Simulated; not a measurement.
Theory: DFT PBE, scalar-relativistic, plane waves, PAW. All cells share a 420 eV cutoff and Γ-centred k meshes spaced at most about 0.3 Å⁻¹ (about 0.25 or finer for metals, 2π included). No spin polarisation.

These are static total energies at zero pressure.

Two relaxed structures of Zr₄Sb:

A.

```yaml
crystal:
  lattice:
    - [6.55115, 0.00000, 0.00000]
    - [0.00000, 6.55115, 0.00000]
    - [0.00000, 0.00000, 5.69567]
  atoms:
    - { symbol: Zr, position: [0.65219, 0.84781, 0.26979] }
    - { symbol: Zr, position: [0.84781, 0.34781, 0.26979] }
    - { symbol: Zr, position: [0.15219, 0.34781, 0.73021] }
    - { symbol: Zr, position: [0.84781, 0.65219, 0.73021] }
    - { symbol: Zr, position: [0.65219, 0.15219, 0.73021] }
    - { symbol: Zr, position: [0.34781, 0.84781, 0.73021] }
    - { symbol: Zr, position: [0.34781, 0.15219, 0.26979] }
    - { symbol: Zr, position: [0.15219, 0.65219, 0.26979] }
    - { symbol: Sb, position: [0.50000, 0.50000, 0.00000] }
    - { symbol: Sb, position: [0.00000, 0.00000, 0.00000] }
```

B.

```yaml
crystal:
  lattice:
    - [1.66977, 0.96404, 12.20950]
    - [-1.66977, 0.96404, 12.20950]
    - [0.00000, -1.92809, 12.20950]
  atoms:
    - { symbol: Zr, position: [0.39742, 0.39742, 0.39742] }
    - { symbol: Zr, position: [0.79819, 0.79819, 0.79819] }
    - { symbol: Zr, position: [0.20181, 0.20181, 0.20181] }
    - { symbol: Zr, position: [0.60258, 0.60258, 0.60258] }
    - { symbol: Sb, position: [0.00000, 0.00000, 0.00000] }
```

Task: Which is lower in energy, and by how much?

Result: A is lower, by 119 meV/atom. A has space group P4/nbm (No. 125), 24.4 Å³/atom and no gap on its mesh; B has Zr and Sb ordered on fcc sites, space group R-3m (No. 166), 23.6 Å³/atom and no gap. Counting Zr atoms around Sb (those within 1.25 times the shortest such distance or 1.15 times the sum of covalent radii), A has Sb 8 and B has Sb 6. The lower one is the more open, so pressure narrows the difference. Both come from invented guesses.

These runs have no spin–orbit coupling, which can matter for Sb. Cells relaxed within their symmetry can be saddle points.
